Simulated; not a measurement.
**Is this HfPdSe4 structure stable?**

It was reached by relaxing an invented guess, and it needn't be the stable form of this composition.

Computed with DFT PBE, scalar-relativistic, plane waves, PAW. The final run on the 6-atom cell used 420 eV, a Γ-centred 12×12×4 mesh, 0.02 eV smearing and no spin polarisation.

```xyz
6
Lattice="3.7553 0.0000 0.0000 -1.8776 3.2522 0.0000 0.0000 0.0000 13.4302" Properties=species:S:1:pos:R:3 pbc="T T T"
Hf    0.0000    0.0000    0.0000
Pd    0.0000    0.0000    6.7151
Se    1.8776    1.0841   11.8471
Se    1.8776    1.0841    5.4163
Se    0.0000    2.1681    8.0139
Se    0.0000    2.1681    1.5832
```

Energies over the elements count from the elements' standard structures at the same level, with no fitted energy shifts.

Problem. These tests were run: energy against the elements; phonons on a 2×2×1 q mesh; elastic tensor. What do they show?

Solution.

| test | result |
| --- | --- |
| energy against the elements | −0.798 eV/atom |
| phonons on a 2×2×1 q mesh | no imaginary mode on the mesh |
| elastic tensor | least eigenvalue 1 GPa |

It fails none of these tests. Other phases of the system weren't compared here, so this isn't yet thermodynamic stability.

No dispersion correction is applied, so the spacing and binding between layers, chains or molecules are poorly described. These runs have no spin–orbit coupling, which can matter for Hf. The reference form of Se is held partly by dispersion forces, which this level lacks. The run for the phonons used a 12×12×4 k mesh. The run for the elastic tensor used a 12×12×4 k mesh.

Wall-clock times, where recorded: PBE single point (6 atoms), 3.5 s; PBE cell relaxation (6 atoms), 29 s; PBE elastic-constant run (6 atoms), 12 min; PBE phonon run, 27 min. They ran on 4 threads of Intel Xeon Platinum 8259CL (Skylake/Cascade Lake). The times give a sense of scale, and aren't a controlled comparison. The hosts were shared with other jobs. The program was a development build.
